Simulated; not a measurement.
## Two states of NiF2

```
CELL_PARAMETERS angstrom
4.75438 0.00000 0.00000
0.00000 4.75438 0.00000
0.00000 0.00000 3.12530
ATOMIC_POSITIONS crystal
Ni 0.00000 0.00000 0.00000
Ni 0.50000 0.50000 0.50000
F 0.30400 0.30400 0.00000
F 0.69600 0.69600 0.00000
F 0.80400 0.19600 0.50000
F 0.19600 0.80400 0.50000
```

Level: r2SCAN, with U_eff = 6.8 eV on Ni d (all-electron-ortho-atomic projectors); 500 eV; 5×5×8 Γ-centred mesh; fermi-dirac occupations (width 0.1 eV); the program, fixed geometry.

State A: Ni1 up, Ni2 up (collinear spin). State B: Ni1 up, Ni2 down (collinear spin).

**Question.** Which state is lower, and how do they differ?

**Answer.** State B is lower by 2.6 meV an atom at zero smearing.

```csv
state,free energy (meV/atom),largest moment in a small sphere (μB),net moment (μB/cell),gap on mesh (eV),pressure (GPa),largest force (eV/Å)
A,2.6,1.81,4.00,5.60,-4.2,0.01
B,0.0,1.81,0.00,5.96,-4.4,0.00
```

Origin: a known structure type with other elements, at an estimated volume, so it need not be a known compound. Caveats: gaps of Fe, Co and Ni magnets come out low on these datasets; an odd or shifted mesh can miss the band edges, so this level's true gap may be smaller.

Of two timed runs behind this (inputs of 6 atoms), the shorter took 69 s of wall time and the longer 94 s, on one thread (processor not recorded). The program was a development build.
